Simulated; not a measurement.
Level of theory: DFT PBE, scalar-relativistic, plane waves, PAW. Settings: cutoff 420 eV, Γ-centred meshes spaced at most about 0.3 Å⁻¹, and about 0.25 Å⁻¹ or finer for metals (2π included), Gaussian smearing. No spin polarisation.

Each guess is relaxed in cell and atoms at zero pressure, on a coarse mesh first where it starts far from rest and then on a converged one. The steps can't lower the symmetry of the start, but it can rise. Energies are static (0 K, no zero-point motion).

Two unrelaxed guesses for Ba2C:

Guess 1.

```
CELL_PARAMETERS angstrom
3.82938 0.00000 0.00000
0.00000 7.81506 0.00000
0.00000 0.00000 6.76804
ATOMIC_POSITIONS crystal
Ba 0.00000 0.87500 0.00000
Ba 0.00000 0.12500 0.50000
Ba 0.00000 0.37500 0.00000
Ba 0.00000 0.62500 0.50000
C 0.50000 0.87500 0.33333
C 0.50000 0.12500 0.83333
```

Guess 2.

```
CELL_PARAMETERS angstrom
4.27034 0.00000 0.00000
0.00000 4.27034 0.00000
0.00000 0.00000 5.34684
ATOMIC_POSITIONS crystal
Ba 0.00000 0.00000 0.03258
Ba 0.50000 0.50000 0.77121
C 0.00000 0.00000 0.62309
```

Question: Do they relax into the same structure? If not, which is lower?

Answer: No. Guess 1 ends lower, by 82 meV/atom. Guess 1: Pmc2_1 at 33.8 Å³/atom → Pmc2_1 at 39.1 Å³/atom; Guess 2: P4mm at 32.5 Å³/atom → P4/mmm at 34.6 Å³/atom. Counting C atoms around Ba (those within 1.25 times the shortest such distance or 1.15 times the sum of covalent radii; a slash parts the counts of unlike sites), the end of guess 1 and the end of guess 2 both have Ba 2/4. End of guess 1. Conventional cell: a = 3.712 Å, b = 8.832 Å, c = 7.157 Å. Ba on its first site has 4 C at 2.95–2.99 Å and 6 Ba at 3.71–3.82 Å; around Ba on its second site lie 2 C at 2.65 Å, 4 Ba at 3.71–3.74 Å and 2 Ba at 4.56 Å; around C lie 2 Ba at 2.65 Å and 4 Ba at 2.95–2.99 Å. End of guess 2. Conventional cell: a = 4.460 Å, c = 5.223 Å. Ba on its first site is surrounded by 2 C at 2.61 Å, 8 Ba at 4.09 Å and 4 Ba at 4.46 Å; Ba on its second site is surrounded by 4 C at 3.15 Å, 8 Ba at 4.09 Å and 4 Ba at 4.46 Å; C has 2 Ba at 2.61 Å and 4 Ba at 3.15 Å.

Ends held by symmetry can be saddle points. Neither end is the lowest form computed: that has the anti-cadmium iodide type, space group P-3m1 (No. 164) and lies 133 meV/atom below the better end. Even the lowest of the cells shown lies +0.69 eV/atom against the elements. Some types were kept out of the candidates beforehand, so the set may lack a known form.
